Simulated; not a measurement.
All numbers below come from DFT PBE, scalar-relativistic, plane waves, PAW. Settings: cutoff 420 eV, Γ-centred meshes spaced at most about 0.3 Å⁻¹, and about 0.25 Å⁻¹ or finer for metals (2π included), Gaussian smearing. Collinear spin in cells that started with moments and kept them past the coarse steps, no spin elsewhere.

Each of these unrelaxed guesses is relaxed in cell and atoms within its symmetry. A guess keeps its type if space group and coordination stay and the shape of the cell changes little (axis ratios within about 15 %, angles within 6°); the volume may change.

1. ReBPt

Space group P4/nmm:1 (No. 129). a = 3.695 Å, b = 3.695 Å, c = 5.998 Å, α = 90.00°, β = 90.00°, γ = 90.00°
| atom | site | symmetry | x | y | z |
| --- | --- | --- | --- | --- | --- |
| Re | 2b | -4m2 | 0.0000 | 0.0000 | 0.5000 |
| B | 2c | 4mm | 0.5000 | 0.0000 | 0.1660 |
| Pt | 2c | 4mm | 0.5000 | 0.0000 | 0.7230 |

2. CsTiS2 (collinear spin from parallel moments)

Space group P4/mmm (No. 123). a = 4.053 Å, b = 4.053 Å, c = 5.606 Å, α = 90.00°, β = 90.00°, γ = 90.00°
```tsv
atom	site	symmetry	x	y	z
Cs	1a	4/mmm	0.0000	0.0000	0.0000
Ti	1d	4/mmm	0.5000	0.5000	0.5000
S	1b	4/mmm	0.0000	0.0000	0.5000
S	1c	4/mmm	0.5000	0.5000	0.0000
```

3. CsHf2B4

Space group P6/mmm (No. 191). a = 4.055 Å, b = 4.055 Å, c = 8.123 Å, α = 90.00°, β = 90.00°, γ = 120.00°
```tsv
atom	site	symmetry	x	y	z
Cs	1a	6/mmm	0.0000	0.0000	0.0000
Hf	2e	6mm	0.0000	0.0000	0.6320
B	4h	3m.	0.3333	0.6667	0.2118
```

4. BeTe3

Space group P6_3/mmc (No. 194). a = 7.482 Å, b = 7.482 Å, c = 5.754 Å, α = 90.00°, β = 90.00°, γ = 120.00°
```csv
atom,site,symmetry,x,y,z
Be,2d,-6m2,0.3333,0.6667,0.7500
Te,6h,mm2,0.1665,0.3330,0.2500
```

**Question.** Which guesses survive the relaxation?

**Answer.** Guess 2 keeps its type.

```json
{"guess": "1", "kept": "no", "start group": "P4/nmm", "end group": "P4/nmm", "V start (Å³/atom)": "13.6", "V end": "13.0", "b/a and c/a, end over start": "1.00, 0.78", "nearest neighbours start": "B 9, Pt 4, Re 8", "nearest neighbours end": "B 5, Pt 1, Re 4"}
{"guess": "2", "kept": "yes", "start group": "P4/mmm", "end group": "P4/mmm", "V start (Å³/atom)": "23.0", "V end": "27.2", "b/a and c/a, end over start": "1.00, 0.98", "nearest neighbours start": "Cs 6, S 6, Ti 6", "nearest neighbours end": "Cs 6, S 6, Ti 6"}
{"guess": "3", "kept": "no", "start group": "P6/mmm", "end group": "P6/mmm", "V start (Å³/atom)": "16.5", "V end": "15.1", "b/a and c/a, end over start": "1.00, 1.83", "nearest neighbours start": "B 6, Cs 14, Hf 1", "nearest neighbours end": "B 3, Cs 18, Hf 6"}
{"guess": "4", "kept": "no", "start group": "P6_3/mmc", "end group": "P6_3/mmc", "V start (Å³/atom)": "34.9", "V end": "27.5", "b/a and c/a, end over start": "1.00, 0.55", "nearest neighbours start": "Be 12, Te 12", "nearest neighbours end": "Be 6, Te 2"}
```

Neighbours count within 15 % of an atom's shortest distance; end groups are read at 0.02 Å (0.05 Å in metals).

These runs have no spin–orbit coupling, which can matter for Hf, Pt, Re and Te. A magnetic state wasn't ruled out in cells without spin, among them CsHf2B4 P6/mmm. The magnetic state reached may not be the lowest. Cells relaxed within their symmetry can be saddle points.

Cost: 4 of the runs behind this (PBE cell relaxation; inputs of 4 to 8 atoms) needed 80 s to 4.8 min of wall time each, on one thread of Arm Neoverse V1 or Arm Neoverse V2. Launch command: `dft run input.yaml --threads 1 --pin off --max-ram 2560MiB --backend cpu --events-out ev --progress --plain --runs-dir out`. The hosts were shared, and the program was a development build.
